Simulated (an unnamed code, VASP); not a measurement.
## Cross-check of InP (InP(110)) between VASP and the unnamed code

One calculation is typed for both programs; each brings its own data sets and cutoff. How far apart do they land? The structure shown is the end of the VASP relaxation below.

Main program and level: unnamed code; plane waves, with VASP 6.6.1 beside it; single point at PBE and band structure at PBE.

## (1) Starting point

The cell holds 18 atoms: 9 In and 9 P. Its edges and angles: a = 4.115 Å, b = 5.819 Å, c = 33.382 Å, α = 90.0°, β = 90.0°, γ = 90.0°. It derives from InP. As first built, before any earlier steps moved the atoms (in the runner's words): 9 layers, strained by -3 % in the plane. Vacuum lies along c.

## (2) VASP: relaxation, PBE

This run makes the geometry at which the two programs are then compared.

Lines of VASP's logs that name or quote its potential files are left out.

Contents of INCAR:

```
SYSTEM = InP
PREC = Normal
ENCUT = 320
EDIFF = 1E-05
NELM = 120
ISMEAR = 0
SIGMA = 0.03
LREAL = Auto
ALGO = Fast
GGA = PE
NBANDS = 54
LORBIT = 11
LWAVE = .FALSE.
LCHARG = .FALSE.
KPAR = 2
NCORE = 2
IBRION = 2
NSW = 60
ISIF = 2
EDIFFG = -0.03
POTIM = 0.4
MAXMIX = 40
IDIPOL = 3
LDIPOL = .TRUE.
DIPOL = 0.5 0.5 0.5
```

Contents of POSCAR:

```
InP
1.0
    4.1145299406      0.0000000000      0.0000000000
    0.0000000000      5.8188240447      0.0000000000
    0.0000000000      0.0000000000     33.3822467608
In P
9 9
Direct
    0.0000000000      0.0000000000      0.2396483400
    0.5000000000      0.5000000000      0.3047362500
    0.0000000000      0.0000000000      0.3698241700
    0.5000000000      0.5000000000      0.4349120800
    0.0000000000      0.0000000000      0.5000000000
    0.5000000000      0.5000000000      0.5650879200
    0.0000000000      0.0000000000      0.6301758300
    0.5000000000      0.5000000000      0.6952637500
    0.0000000000      0.0000000000      0.7603516600
    0.0000000000      0.7500000000      0.3047362500
    0.5000000000      0.2500000000      0.2396483400
    0.0000000000      0.7500000000      0.4349120800
    0.5000000000      0.2500000000      0.3698241700
    0.0000000000      0.7500000000      0.5650879200
    0.5000000000      0.2500000000      0.5000000000
    0.0000000000      0.7500000000      0.6952637500
    0.5000000000      0.2500000000      0.6301758300
    0.5000000000      0.2500000000      0.7603516600
```

Contents of KPOINTS:

```
Automatic mesh
0
Gamma
6 4 1
0 0 0
```

The projector-augmented-wave data sets are In and P (PBE family, release 64).

Run with:

```sh
$ mpirun -np 4 vasp_std
```

Numbers of over 12 decimals in the logs are rounded to 6 here.

The log of the run:

```text
[banner, memory and clock lines left out]
running    4 mpi-ranks, on    1 nodes
 distrk:  each k-point on    2 cores,    2 groups
 distr:  one band on    2 cores,    1 groups

 POSCAR found type information on POSCAR InP
 POSCAR found :  2 types and      18 ions
 LDA part: xc-table for (Slater+PW92), standard interpolation
 POSCAR, INCAR and KPOINTS ok, starting setup
 FFT: planning ... GRIDC
 FFT: planning ... GRID_SOFT
 FFT: planning ... GRID
 WAVECAR not read
 entering main loop
       N       E                     dE             d eps       ncg     rms          rms(c)
DAV:   1     0.305221603484E+03    0.30522E+03   -0.17931E+04  1296   0.676E+02
DAV:   2    -0.361832346163E+02   -0.34140E+03   -0.32825E+03  1712   0.148E+02
DAV:   3    -0.748653875491E+02   -0.38682E+02   -0.38216E+02  1576   0.515E+01
DAV:   4    -0.765383306626E+02   -0.16729E+01   -0.16661E+01  1810   0.124E+01
DAV:   5    -0.765948813810E+02   -0.56551E-01   -0.56475E-01  1712   0.215E+00    0.170E+01
RMM:   6    -0.723220378183E+02    0.42728E+01   -0.62736E+00  1296   0.523E+00    0.967E+00
RMM:   7    -0.719712987667E+02    0.35074E+00   -0.65572E+00  1296   0.516E+00    0.307E+00
RMM:   8    -0.718301608567E+02    0.14114E+00   -0.12128E+00  1296   0.282E+00    0.851E-01
RMM:   9    -0.718005681947E+02    0.29593E-01   -0.94840E-02  1330   0.102E+00    0.462E-01
RMM:  10    -0.718047076120E+02   -0.41394E-02   -0.37311E-02  1529   0.492E-01    0.396E-01
RMM:  11    -0.718059375014E+02   -0.12299E-02   -0.15122E-02  1296   0.301E-01    0.215E-01
RMM:  12    -0.718051434836E+02    0.79402E-03   -0.18754E-03  1316   0.141E-01    0.962E-02
RMM:  13    -0.718052343567E+02   -0.90873E-04   -0.47422E-04  1469   0.651E-02    0.902E-02
RMM:  14    -0.718052104637E+02    0.23893E-04   -0.12628E-04  1326   0.297E-02    0.980E-02
RMM:  15    -0.718055182007E+02   -0.30774E-03   -0.67413E-05  1217   0.220E-02    0.349E-02
RMM:  16    -0.718058449624E+02   -0.32676E-03   -0.52997E-04  1331   0.465E-02    0.143E-01
RMM:  17    -0.718058736441E+02   -0.28682E-04   -0.66416E-05  1144   0.194E-02    0.178E-01
RMM:  18    -0.718058751822E+02   -0.15381E-05   -0.14085E-05   900   0.960E-03
   1 F= -.71805875E+02 E0= -.71805875E+02  d E =-.718059E+02
[... from here on, the cycles between the ionic steps are left out ...]
   2 F= -.72100701E+02 E0= -.72100701E+02  d E =-.294826E+00
  14 F= -.73041388E+02 E0= -.73041388E+02  d E =-.600966E-02
  15 F= -.73044438E+02 E0= -.73044438E+02  d E =-.305002E-02
  16 F= -.73044442E+02 E0= -.73044442E+02  d E =-.305432E-02
  17 F= -.73046759E+02 E0= -.73046759E+02  d E =-.231706E-02
  18 F= -.73047235E+02 E0= -.73047235E+02  d E =-.279308E-02
  19 F= -.73049161E+02 E0= -.73049161E+02  d E =-.192588E-02
  20 F= -.73049185E+02 E0= -.73049185E+02  d E =-.195032E-02
  21 F= -.73050039E+02 E0= -.73050039E+02  d E =-.853319E-03
  22 F= -.73050335E+02 E0= -.73050335E+02  d E =-.114965E-02
  23 F= -.73051095E+02 E0= -.73051095E+02  d E =-.759403E-03
  24 F= -.73051361E+02 E0= -.73051361E+02  d E =-.102589E-02
 curvature:  -3.96 expect dE=-0.108E-02 dE for cont linesearch -0.316E-05
 trial: gam= 0.76704 g(F)=  0.272E-03 g(S)=  0.000E+00 ort =-0.262E-04 (trialstep = 0.264E+01)
 search vector abs. value=  0.738E-03
 bond charge predicted
       N       E                     dE             d eps       ncg     rms          rms(c)
DAV:   1    -0.730515488915E+02   -0.18680E-03   -0.50808E-02  1332   0.638E-01    0.102E-01
RMM:   2    -0.730516656177E+02   -0.11673E-03   -0.31204E-03  1296   0.193E-01    0.684E-02
RMM:   3    -0.730518163779E+02   -0.15076E-03   -0.53342E-04  1305   0.892E-02    0.378E-02
RMM:   4    -0.730518562206E+02   -0.39843E-04   -0.10172E-04  1327   0.411E-02    0.322E-02
RMM:   5    -0.730518661128E+02   -0.98921E-05   -0.36457E-05  1074   0.208E-02
  25 F= -.73051866E+02 E0= -.73051866E+02  d E =-.505098E-03
 trial-energy change:   -0.000505  1 .order   -0.000387   -0.000665   -0.000109
 step:   2.8567(harm=  3.1554)  dis= 0.00513  next Energy=   -73.051871 (dE=-0.510E-03)
 reached required accuracy - stopping structural energy minimisation
```

From OUTCAR (step 2):

```text
ion  position               nearest neighbor table
   1  0.000  0.000  0.240-  11 2.52  11 2.52  10 2.61
   2  0.500  0.500  0.305-  10 2.52  10 2.52  11 2.61  13 2.61
   3  0.000  0.000  0.370-  13 2.52  13 2.52  12 2.61  10 2.61
   4  0.500  0.500  0.435-  12 2.52  12 2.52  13 2.61  15 2.61
   5  0.000  0.000  0.500-  15 2.52  15 2.52  12 2.61  14 2.61
   6  0.500  0.500  0.565-  14 2.52  14 2.52  17 2.61  15 2.61
   7  0.000  0.000  0.630-  17 2.52  17 2.52  14 2.61  16 2.61
   8  0.500  0.500  0.695-  16 2.52  16 2.52  18 2.61  17 2.61
   9  0.000  0.000  0.760-  18 2.52  18 2.52  16 2.61
  10  0.000  0.750  0.305-   2 2.52   2 2.52   1 2.61   3 2.61
  11  0.500  0.250  0.240-   1 2.52   1 2.52   2 2.61
  12  0.000  0.750  0.435-   4 2.52   4 2.52   3 2.61   5 2.61
  13  0.500  0.250  0.370-   3 2.52   3 2.52   4 2.61   2 2.61
  14  0.000  0.750  0.565-   6 2.52   6 2.52   7 2.61   5 2.61
  15  0.500  0.250  0.500-   5 2.52   5 2.52   6 2.61   4 2.61
  16  0.000  0.750  0.695-   8 2.52   8 2.52   9 2.61   7 2.61
  17  0.500  0.250  0.630-   7 2.52   7 2.52   6 2.61   8 2.61
  18  0.500  0.250  0.760-   9 2.52   9 2.52   8 2.61

  LATTYP: Found a simple orthorhombic cell.
 ALAT       =     4.1145299406
 B/A-ratio  =     1.4142135624
 C/A-ratio  =     8.1132589245

 Subroutine GETGRP returns: Found  4 space group operations
 (whereof  4 operations were pure point group operations)

The static configuration has the point symmetry C_2v.

 Found     12 irreducible k-points:

   k-points           NKPTS =     12   k-points in BZ     NKDIM =     12   number of bands    NBANDS=     54

   dimension x,y,z NGX =    18 NGY =   28 NGZ =  150
   dimension x,y,z NGXF=    36 NGYF=   56 NGZF=  300

   ENCUT  =  320.0 eV  23.52 Ry    4.85 a.u.   6.00  8.49 48.69*2*pi/ulx,y,z

   NELECT =      72.0000    total number of electrons

 k-points in reciprocal lattice and weights: Automatic mesh
   0.00000000  0.00000000  0.00000000       0.042
   0.16666667  0.00000000  0.00000000       0.083
   0.33333333  0.00000000  0.00000000       0.083
   0.50000000  0.00000000  0.00000000       0.042
   0.00000000  0.25000000  0.00000000       0.083
   0.16666667  0.25000000  0.00000000       0.167
   0.33333333  0.25000000  0.00000000       0.167
   0.50000000  0.25000000  0.00000000       0.083
   0.00000000  0.50000000  0.00000000       0.042
   0.16666667  0.50000000  0.00000000       0.083
   0.33333333  0.50000000  0.00000000       0.083
   0.50000000  0.50000000  0.00000000       0.042

 dipolmoment           0.000000      0.000000     -0.000000 electrons x Angstroem

 average (electrostatic) potential at core
       1 -42.2792       2 -42.0420       3 -42.0284       4 -42.0394       5 -42.0210
       6 -42.0394       7 -42.0284       8 -42.0420       9 -42.2792      10 -87.9148
      11 -87.6696      12 -87.8435      13 -87.8244      14 -87.8435      15 -87.8351
      16 -87.9148      17 -87.8244      18 -87.6696

 E-fermi :   0.2982

 k-point     1 :       0.0000    0.0000    0.0000
  band No.  band energies     occupation
    ...
     32      -0.3414      2.00000
     33      -0.1749      2.00000
     34      -0.1619      2.00000
     35       0.0248      2.00000
     36       0.1182      2.00000
     37       0.8836      0.00000
     38       1.4988      0.00000
     39       1.6005      0.00000
     40       2.1376      0.00000
     41       2.1695      0.00000
    ...

 k-point     2 :       0.1667    0.0000    0.0000
  band No.  band energies     occupation
    ...
     32      -0.9381      2.00000
     33      -0.7401      2.00000
     34      -0.6984      2.00000
     35      -0.4412      2.00000
     36      -0.4210      2.00000
     37       1.6735      0.00000
     38       1.7952      0.00000
     39       2.0119      0.00000
     40       2.3176      0.00000
     41       2.7247      0.00000
    ...

 k-point     3 :       0.3333    0.0000    0.0000
  band No.  band energies     occupation
    ...
     32      -1.4543      2.00000
     33      -1.3258      2.00000
     34      -1.1469      2.00000
     35      -0.9083      2.00000
     36      -0.7114      2.00000
     37       1.6181      0.00000
     38       1.7105      0.00000
     39       2.2835      0.00000
     40       2.3598      0.00000
     41       2.3671      0.00000
    ...

  Total        9.9998795      6.1965268     -0.2244974      0.0000000      0.0000000      0.0000000
  in kB       20.0463051     12.4218964     -0.4500397      0.0000000      0.0000000      0.0000000
  external PRESSURE =      10.6727206 kB  Pullay stress =       0.0000000 kB

  energy-cutoff  :      320.00
  volume of cell :      799.23
      direct lattice vectors                 reciprocal lattice vectors
     4.114529941  0.000000000  0.000000000     0.243041128  0.000000000  0.000000000
     0.000000000  5.818824045  0.000000000     0.000000000  0.171856030  0.000000000
     0.000000000  0.000000000 33.382246761     0.000000000  0.000000000  0.029956042

 POSITION                                       TOTAL-FORCE (eV/Angst)
 -----------------------------------------------------------------------------------
      4.11453      0.31149      8.43348         0.000000      0.002939      0.010778
      2.05726      2.78775     10.05588         0.000000     -0.007018      0.010864
      4.11453      5.73337     12.38576        -0.000000      0.012181     -0.003294
      2.05726      2.81315     14.49765         0.000000     -0.007213     -0.004761
      0.00000      5.74051     16.69112         0.000000      0.013679      0.000000
      2.05726      2.81315     18.88460         0.000000     -0.007213      0.004761
      4.11453      5.73337     20.99649        -0.000000      0.012181      0.003294
      2.05726      2.78775     23.32637         0.000000     -0.007018     -0.010864
      0.00000      0.31149     24.94876         0.000000      0.002939     -0.010778
      0.00000      4.30901     10.21761         0.000000      0.003295     -0.003236
      2.05726      1.60391      7.73118         0.000000      0.006586     -0.000180
      0.00000      4.32722     14.53449        -0.000000     -0.008642      0.006695
      2.05726      1.43820     12.30422         0.000000     -0.001351     -0.010771
      4.11453      4.32722     18.84775        -0.000000     -0.008642     -0.006695
      2.05726      1.43542     16.69112         0.000000     -0.015235      0.000000
      0.00000      4.30901     23.16464         0.000000      0.003295      0.003236
      2.05726      1.43820     21.07802         0.000000     -0.001351      0.010771
      2.05726      1.60391     25.65106         0.000000      0.006586      0.000180
 -----------------------------------------------------------------------------------
    total drift:                               -0.000000     -0.089626      0.000007

  FREE ENERGIE OF THE ION-ELECTRON SYSTEM (eV)
  ---------------------------------------------------
  free  energy   TOTEN  =       -73.0518661128 eV

  energy  without entropy=      -73.0518661128  energy(sigma->0) =      -73.05186611

 reached required accuracy - stopping structural energy minimisation

 vacuum level on the upper side and lower side of the slab         5.061         5.061

 total charge
# of ion       s       p       d       tot
------------------------------------------
    1        1.256   1.237   0.183   2.676
    2        1.184   1.398   0.225   2.807
    3        1.187   1.421   0.230   2.838
    4        1.186   1.414   0.230   2.829
    5        1.186   1.429   0.232   2.847
    6        1.186   1.414   0.230   2.829
    7        1.187   1.421   0.230   2.838
    8        1.184   1.398   0.225   2.807
    9        1.256   1.237   0.183   2.676
   10        1.039   1.477   0.000   2.517
   11        1.086   1.381   0.000   2.468
   12        1.036   1.484   0.000   2.521
   13        1.038   1.473   0.000   2.511
   14        1.036   1.484   0.000   2.521
   15        1.037   1.480   0.000   2.517
   16        1.039   1.477   0.000   2.517
   17        1.038   1.473   0.000   2.511
   18        1.086   1.381   0.000   2.468
--------------------------------------------------
tot         20.249  25.477   1.968  47.694

[... 3 further parts left out ...]
```

The data set In keeps the semicore shell frozen, which is cheaper and a little less accurate. The run keeps the 4 symmetry operations of its start, so it cannot find a distortion of lower symmetry.

[end of part 1 of 3]

[Lines on the potential files, build, host, timing and source positions are cut from VASP's logs without a mark.]

[Logs are printed without paths, hosts, clocks, repeated set-up lines and the standing remarks that a program may print on its own settings, such as how far it seeks lower states.]

[Hosts, paths, dates, database ids (printed as entryN), source tags and the programs' standing remarks are cut or masked in the printed files.]
